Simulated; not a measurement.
Li₃AlH₆ (R3) at 3 levels of theory

One geometry, relaxed with PBE; plane waves with PAW potentials, scalar-relativistic. No spin polarisation. Gaps are the least over mesh and band path; pressure is positive in compression.

```
Li Al H
1.0
     2.38920    1.37940    4.29314
    -2.38920    1.37940    4.29314
     0.00000   -2.75881    4.29314
Li Al H
3 1 6
Cartesian
  0.0000 0.0000 9.0654
  0.0000 0.0000 2.7298
  0.0000 0.0000 6.3347
  0.0000 0.0000 0.0939
  -1.6729 0.2115 5.5062
  1.0196 1.3430 5.5062
  1.5147 -0.1830 7.7617
  0.6532 -1.5545 5.5062
  -0.5989 1.4032 7.7617
  -0.9158 -1.2203 7.7617
```

```
 level  cutoff (eV)  k mesh  gap (eV)  pressure (GPa)
   PBE          420   6×6×6      3.82             0.0
r2SCAN          500   6×6×6      4.41            -0.8
   LDA          420   6×6×6      3.47            -2.5
```

The structure comes from a generated guess; another structure or a mixture of phases may lie lower.

Timing: 4 of the runs behind this (inputs of 10 atoms) took 5.4 to 44 s of wall time each, on 4 threads of Arm Neoverse V1. The hosts were shared with other jobs. The program was a development build.
